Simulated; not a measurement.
Pd3C: before and after

Method: DFT PBE, scalar-relativistic, plane waves, PAW. All cells share a 420 eV cutoff and Γ-centred k meshes spaced at most 0.3 Å⁻¹ (0.19 for metals, 2π included).

The start was the Cu3Au (L1_2) type (Pm-3m, No. 221), relaxed within its symmetry. A cell of 8 atoms (2 times the primitive one) was then disturbed at random, relaxed without symmetry and relaxed once more on a fine mesh. The k mesh leaves about 4 meV/atom of noise in metals.

Before:

Space group Pm-3m (No. 221). a = 3.794 Å, b = 3.794 Å, c = 3.794 Å, α = 90.00°, β = 90.00°, γ = 90.00°
| atom | site | symmetry | x | y | z |
| --- | --- | --- | --- | --- | --- |
| Pd | 3c | 4/mm.m | 0.0000 | 0.5000 | 0.5000 |
| C | 1a | m-3m | 0.0000 | 0.0000 | 0.0000 |

After:

Space group P4_2/mmc (No. 131). a = 4.075 Å, b = 4.075 Å, c = 7.712 Å, α = 90.00°, β = 90.00°, γ = 90.00°
| atom | site | symmetry | x | y | z |
| --- | --- | --- | --- | --- | --- |
| Pd | 4i | 2mm. | 0.5000 | 0.0000 | 0.2447 |
| Pd | 2a | mmm. | 0.0000 | 0.0000 | 0.5000 |
| C | 2d | mmm. | 0.0000 | 0.5000 | 0.5000 |

Question: Is this a distortion of the same structure or a reconstruction, and what lowers the energy?

Answer: A reconstruction, from Pm-3m (No. 221) to P4_2/mmc (No. 131). C–Pd bonds form, at 1.89 Å where the closest pair was 2.68 Å apart.

Question: What does it gain?

Answer: 687 meV/atom, with the volume going from 13.65 to 16.01 Å³/atom. Against the elements the energy goes from 1.19 to 0.51 eV/atom, so the compound stays hypothetical.

Cost: 4 runs of about 16 core-minutes in all, on Intel Xeon Platinum 8375C (Ice Lake) (shared hosts).